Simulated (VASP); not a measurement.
# SiC in VASP: notebook

One slab, SiC, is run at these levels: PBE+D3(BJ); tasks: single point.

All numbers are computed with VASP 6.6.1; they aren't measurements. Logs are shortened: lines on timing, memory, paths and dates and some standing lists are left out, and cuts for length are marked.

**1. The cell of the first run**

The cell holds a slab with vacuum, 4 atoms: a = 3.091 Å, b = 3.091 Å, c = 17.500 Å, α = 90.00°, β = 90.00°, γ = 120.00°.

The cell was built by a generator and needn't be a form met in nature.

**2. Single point, PBE+D3(BJ) (upper layer slid by (0/6, 1/6) of the cell)**

Input file INCAR:

```
SYSTEM = SiC
ALGO = Normal ; DIPOL = 0.5 0.5 0.356
EDIFF = 1E-7 ; ENCUT = 520
GGA = PE ; IDIPOL = 3
ISIF = 2 ; ISMEAR = 0
IVDW = 12 ; LASPH = .TRUE.
LCHARG = .FALSE. ; LDIPOL = .TRUE.
LREAL = .FALSE. ; LWAVE = .FALSE.
NBANDS = 16 ; NELM = 100
PREC = Accurate ; SIGMA = 0.05
```

Input file KPOINTS:

```
k-points
0
G
  9 9 1
  0 0 0
```

Input file POSCAR:

```
SiC
1.0
    3.0912139046      0.0000000000      0.0000000000
   -1.5456069523      2.6770697699      0.0000000000
    0.0000000000      0.0000000000     17.5000000000
C Si
2 2
Direct
    0.3333333333      0.6666666667      0.2571428571
    0.3333333333      0.8333333333      0.4548571429
    0.6666666667      0.3333333333      0.2571428571
    0.0000000000      1.1666666667      0.4548571429
```

Potentials or basis: VASP PAW PBE potentials, release 64 (C, Si).

On the command line:

```console
cat potpaw_PBE.64/C/POTCAR potpaw_PBE.64/Si/POTCAR > POTCAR
mpirun -np 1 vasp_std > vasp.out
```

OUTCAR:

```text
SYSTEM = SiC
   EDIFF = 1E-7
   ENCUT = 520
   GGA = PE
   ISIF = 2
   ISMEAR = 0
   IVDW = 12
   LASPH = .TRUE.
   LREAL = .FALSE.
   NELM = 100
   PREC = Accurate
 IVDW          = 12

 ion  position               nearest neighbor table
   1  0.333  0.667  0.257-   3 1.78   3 1.78   3 1.78
   2  0.333  0.833  0.455-   4 1.78   4 1.78   4 1.78
   3  0.667  0.333  0.257-   1 1.78   1 1.78   1 1.78
   4  0.000  0.167  0.455-   2 1.78   2 1.78   2 1.78

  LATTYP: Found a hexagonal cell.
 ALAT       =     3.0912139046
 C/A-ratio  =     5.6612064193

  Lattice vectors:

 A1 = (   3.0912139046,   0.0000000000,   0.0000000000)
 A2 = (  -1.5456069523,   2.6770697699,   0.0000000000)
 A3 = (   0.0000000000,   0.0000000000,  17.5000000000)

Analysis of symmetry for initial positions (statically):
=====================================================================
 Subroutine PRICEL returns:
 Original cell was already a primitive cell.

 Routine SETGRP: Setting up the symmetry group for a
 hexagonal supercell.

 Subroutine GETGRP returns: Found  2 space group operations
 (whereof  1 operations were pure point group operations)
 out of a pool of 24 trial point group operations.

The static configuration has the point symmetry C_1 .
 The point group associated with its full space group is S_2 .

Analysis of symmetry for dynamics (positions and initial velocities):
=====================================================================
 Subroutine PRICEL returns:
 Original cell was already a primitive cell.

 Routine SETGRP: Setting up the symmetry group for a
 hexagonal supercell.

 Subroutine GETGRP returns: Found  2 space group operations
 (whereof  1 operations were pure point group operations)
 out of a pool of 24 trial point group operations.

The dynamic configuration has the point symmetry C_1 .
 The point group associated with its full space group is S_2 .

 Subroutine INISYM returns: Found  2 space group operations
 (whereof  1 operations are pure point group operations),
 and found     1 'primitive' translations

----------------------------------------------------------------------------------------

                                     Primitive cell

  volume of cell :     144.8194

  direct lattice vectors                    reciprocal lattice vectors
     3.091213905  0.000000000  0.000000000     0.323497510  0.186771374  0.000000000
    -1.545606952  2.677069770  0.000000000     0.000000000  0.373542749  0.000000000
     0.000000000  0.000000000 17.500000000     0.000000000  0.000000000  0.057142857

  length of vectors
     3.091213905  3.091213905 17.500000000     0.373542749  0.373542749  0.057142857

  position of ions in fractional coordinates (direct lattice)
     0.333333333  0.666666667  0.257142857
     0.333333333  0.833333333  0.454857143
     0.666666667  0.333333333  0.257142857
     1.000000000  0.166666667  0.454857143

  ion indices of the primitive-cell ions
   primitive index   ion index
                 1           1
                 2           2
                 3           3
                 4           4

----------------------------------------------------------------------------------------

 KPOINTS: k-points

Automatic generation of k-mesh.
 Grid dimensions read from file:
 generate k-points for:    9    9    1

 Generating k-lattice:

  Cartesian coordinates                     Fractional coordinates (reciprocal lattice)
     0.035944168  0.020752375  0.000000000     0.111111111  0.000000000  0.000000000
     0.000000000  0.041504750  0.000000000     0.000000000  0.111111111  0.000000000
     0.000000000  0.000000000  0.057142857     0.000000000  0.000000000  1.000000000

  Length of vectors
     0.041504750  0.041504750  0.057142857

  Shift w.r.t. Gamma in fractional coordinates (k-lattice)
     0.000000000  0.000000000  0.000000000

 Subroutine IBZKPT returns following result:
 ===========================================

 Found     41 irreducible k-points:

 Following reciprocal coordinates:
            Coordinates               Weight
  0.000000  0.000000  0.000000      1.000000
  0.111111  0.000000  0.000000      2.000000
  0.000000  0.111111  0.000000      2.000000
 -0.111111  0.111111  0.000000      2.000000
  0.222222 -0.000000  0.000000      2.000000
  0.000000  0.222222  0.000000      2.000000
[... 16 lines left out ...]
  0.333333  0.111111  0.000000      2.000000
 -0.111111  0.444444  0.000000      2.000000
 [... further k-points ...]
   k-points           NKPTS =     41   k-points in BZ     NKDIM =     41   number of bands    NBANDS=     16
   number of dos      NEDOS =    301   number of ions     NIONS =      4
   total plane-waves  NPLWV =  80640
   dimension x,y,z NGX =    24 NGY =   24 NGZ =  140
   dimension x,y,z NGXF=    48 NGYF=   48 NGZF=  280
   ions per type =               2   2
   NGX,Y,Z   is equivalent  to a cutoff of  12.91, 12.91, 13.30 a.u.
   NGXF,Y,Z  is equivalent  to a cutoff of  25.81, 25.81, 26.60 a.u.
 SYSTEM =  SiC
   PREC   = accura    normal or accurate (medium, high low for compatibility)
   ISTART =      0    job   : 0-new  1-cont  2-samecut
   ICHARG =      2    charge: 1-file 2-atom 10-const
   ISPIN  =      1    spin polarized calculation?
   LNONCOLLINEAR =      F non collinear calculations
   LSORBIT =      F    spin-orbit coupling
   LASPH  =      T    aspherical Exc in radial PAW
   ENCUT  =  520.0 eV  38.22 Ry    6.18 a.u.   5.75  5.75 32.54*2*pi/ulx,y,z
   NELM   =    100;   NELMIN=  2; NELMDL= -5     # of ELM steps
   EDIFF  = 0.1E-06   stopping-criterion for ELM
   LREAL  =      F    real-space projection
   EDIFFG = 0.1E-05   stopping-criterion for IOM
   NSW    =      0    number of steps for IOM
   IBRION =     -1    ionic relax: 0-MD 1-quasi-New 2-CG
   NFREE  =      0    steps in history (QN), initial steepest desc. (CG)
   ISIF   =      2    stress and relaxation
   ISYM   =      2    0-nonsym 1-usesym 2-fastsym
   POTIM  = 0.5000    time-step for ionic-motion
   TEBEG  =    0.0;   TEEND  =   0.0 temperature during run
   PSTRESS=    0.0 pullay stress
   NELECT =      16.0000    total number of electrons
   NUPDOWN=      -1.0000    fix difference up-down
   EMIN   =  10.00;   EMAX   =-10.00  energy-range for DOS
   EFERMI =   0.00;   METHOD = LEGACY
   ISMEAR =     0;   SIGMA  =   0.05  broadening in eV -4-tet -1-fermi 0-gaus
   EFERMI_NEDOS =   21; number of points for ismear=-14 and -15
   IALGO  =     38    algorithm
   IMIX   =      4    mixing-type and parameters
     AMIX     =   0.40;   BMIX     =  1.00
     AMIX_MAG =   1.60;   BMIX_MAG =  1.00
  volume/ion in A,a.u.               =      36.20       244.32
  Fermi-wavevector in a.u.,A,eV,Ry     =   0.785548  1.484470  8.395954  0.617085
  Thomas-Fermi vector in A             =   1.889906
   LORBIT       =      0    0 simple, 1 ext, 2 COOP (PROOUT), +10 PAW based schemes
   GGA     = PE    functional components
   LHFCALC =     F    Hartree Fock is set to
   AEXX    =    0.0000 exact exchange contribution
   IVDW    =    12    specifies the selected vdW correction
   LEPSILON=     F    determine dielectric tensor
   LRPA    =     F    only Hartree local field effects (RPA)
 non-spin polarized calculation
 Gauss-broadening in eV      SIGMA  =   0.05
  energy-cutoff  :      520.00
  volume of cell :      144.82
 maximum number of plane-waves:      3928
   NGX = 11   NGY = 11   NGZ = 65

 dipolmoment           0.000000      0.000000      0.000143 electrons x Angstroem

 number of electron      16.0000000 magnetization

 dipolmoment           0.000000      0.000000     -0.000000 electrons x Angstroem

 Free energy of the ion-electron system (eV)
  ---------------------------------------------------
  ext. energy  EPLUGINS =         0.00000000
  ---------------------------------------------------
  free energy    TOTEN  =       -28.00563582 eV

  energy without entropy =      -28.00563582  energy(sigma->0) =      -28.00563582

 E-fermi :  -0.6444     XC(G=0):  -4.3897

 val. band max:       -0.9269365886   @ k =   0.3333   0.3333   0.0000
 cond. band min:       0.4655032071   @ k =   0.4444   0.1111   0.0000
 fundamental gap:      1.3924397957
 Fermi energy:        -0.6444166232

 k-point     1 :       0.0000    0.0000    0.0000
  band No.  band energies     occupation
      1     -15.1524      2.00000
      2     -14.8798      2.00000
      3      -5.8458      2.00000
      4      -4.2845      2.00000
      5      -2.6588      2.00000
      6      -2.6352      2.00000
[... 8 lines left out ...]
     15       6.1517      0.00000
     16       6.2775      0.00000

 k-point     2 :       0.1111    0.0000    0.0000
  band No.  band energies     occupation
      1     -14.9473      2.00000
      2     -14.6780      2.00000
      3      -5.6273      2.00000
      4      -4.0874      2.00000
      5      -3.5247      2.00000
      6      -3.4202      2.00000
[... 8 lines left out ...]
     15       5.9165      0.00000
     16       6.7463      0.00000

 k-point     3 :       0.0000    0.1111    0.0000
  band No.  band energies     occupation
      1     -14.9472      2.00000
      2     -14.6781      2.00000
      3      -5.6275      2.00000
      4      -4.0900      2.00000
      5      -3.5255      2.00000
      6      -3.4167      2.00000
[... 8 lines left out ...]
     15       5.9037      0.00000
     16       6.7264      0.00000
[... 362 lines left out ...]
 k-point    23 :       0.3333    0.1111    0.0000
  band No.  band energies     occupation
      1     -12.7264      2.00000
      2     -12.5109      2.00000
      3      -8.2521      2.00000
      4      -8.0096      2.00000
      5      -4.7749      2.00000
      6      -4.6528      2.00000
[... 8 lines left out ...]
     15       7.1712      0.00000
     16       7.9324      0.00000

 k-point    24 :      -0.1111    0.4444    0.0000
  band No.  band energies     occupation
      1     -12.7219      2.00000
      2     -12.5172      2.00000
      3      -8.2375      2.00000
      4      -8.0216      2.00000
      5      -4.7811      2.00000
      6      -4.6461      2.00000
[... 8 lines left out ...]
     15       7.1636      0.00000
     16       7.6696      0.00000

 [... further k-points ...]

------------------------ aborting loop because EDIFF is reached ----------------------------------------

 vacuum level on the upper side and lower side of the slab       (xc-potential included)        -0.071        -0.071

 Edisp (eV)   -0.70243

 E8    (eV) :    -0.2710

  FORCE on cell =-STRESS in cart. coord.  units (eV):
  Direction    XX          YY          ZZ          XY          YZ          ZX
  --------------------------------------------------------------------------------------
  -------------------------------------------------------------------------------------
  Total      -0.42552    -0.19994     0.63645     0.01318     0.35816    -0.17197
  in kB      -4.70765    -2.21195     7.04126     0.14583     3.96245    -1.90253
  external pressure =        0.04 kB  Pullay stress =        0.00 kB

 VOLUME and BASIS-vectors are now :
 -----------------------------------------------------------------------------
  energy-cutoff  :      520.00
  volume of cell :      144.82
      direct lattice vectors                 reciprocal lattice vectors
     3.091213905  0.000000000  0.000000000     0.323497510  0.186771374  0.000000000
    -1.545606952  2.677069770  0.000000000     0.000000000  0.373542749  0.000000000
     0.000000000  0.000000000 17.500000000     0.000000000  0.000000000  0.057142857

 POSITION                                       TOTAL-FORCE (eV/Angst)
 -----------------------------------------------------------------------------------
     -0.00000      1.78471      4.50000         0.079265     -0.124019     -0.138374
     -0.25760      2.23089      7.96000        -0.079265      0.124019      0.138374
      1.54561      0.89236      4.50000        -0.029590      0.020526     -0.051772
     -0.25760      0.44618      7.96000         0.029590     -0.020526      0.051772
 -----------------------------------------------------------------------------------
    total drift:                               -0.000000     -0.000000     -0.000007

  FREE ENERGIE OF THE ION-ELECTRON SYSTEM (eV)
  ---------------------------------------------------
  free  energy   TOTEN  =       -28.7080616552 eV

  energy  without entropy=      -28.7080616552  energy(sigma->0) =      -28.70806166

 vacuum level on the upper side and lower side of the slab         3.751         3.751
```

Run time: 92 s. Hardware: 1 thread of Intel Xeon Platinum 8488C (Sapphire Rapids), shared host; peak memory 0.31 GiB.

What came out:

| Item | Value |
| --- | --- |
| Free energy | -28.7081 eV |
| Largest force | 0.202 eV/Å |
| Band gap on the k mesh | 1.39 eV, indirect (least direct gap 1.75 eV) |
| Dispersion energy per atom | -0.176 eV |

Forces in eV/Å, atoms in the order of the input:
```
C    0.079 -0.124 -0.138
C   -0.079  0.124  0.138
Si  -0.030  0.021 -0.052
Si   0.030 -0.021  0.052
```

Levels at points of the mesh, in eV from the valence-band top:
| k point | band 4 | band 5 | band 6 | band 7 | band 8 | band 9 | band 10 | band 11 | band 12 | band 13 |
| --- | --- | --- | --- | --- | --- | --- | --- | --- | --- | --- |
| (0.00, 0.00, 0.00) | -3.36 | -1.73 | -1.71 | -1.69 | -1.67 | 2.54 | 3.81 | 4.61 | 5.55 | 5.97 |

[end of part 1 of 2]
